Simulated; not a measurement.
# LuIn2BrO2 (P4mm) at 2 levels of theory

One geometry, relaxed with PBE; plane waves with PAW potentials, scalar-relativistic. No spin polarisation. Gaps are the least over mesh and band path; pressure is positive in compression.

```yaml
crystal:
  lattice:
    - [3.85912, 0.00000, 0.00000]
    - [0.00000, 3.85912, 0.00000]
    - [0.00000, 0.00000, 8.94294]
  atoms:
    - { symbol: Lu, position: [0.50000, 0.50000, 0.04146] }
    - { symbol: In, position: [0.50000, 0.50000, 0.53372] }
    - { symbol: In, position: [0.00000, 0.00000, 0.28561] }
    - { symbol: Br, position: [0.00000, 0.00000, 0.83268] }
    - { symbol: O, position: [0.50000, 0.00000, 0.15326] }
    - { symbol: O, position: [0.00000, 0.50000, 0.15326] }
```

```json
{"level": "PBE", "cutoff (eV)": "420", "k mesh": "10×10×4", "gap (eV)": "0.34", "pressure (GPa)": "0.0"}
```

Question: What comes out on the same cell with r2SCAN?

Answer:
```json
{"level": "r2SCAN", "cutoff (eV)": "500", "k mesh": "10×10×4", "gap (eV)": "0.41", "pressure (GPa)": "-2.3"}
```

Spin-orbit coupling matters for the bands of heavy elements and is left out.

It was reached by relaxing an invented guess, and it needn't be the stable form of this composition.

Wall time of the runs with 6 atoms in the input, where recorded: PBE single point, 3.3 min; r2SCAN single point, 4.9 min; PBE cell relaxation (2 runs), 95 s to 9.6 min each. They ran on one thread of Intel Xeon at 2.7 GHz. The times give a sense of scale, and aren't a controlled comparison. The hosts were shared, so the times are rough. The program was a development build.
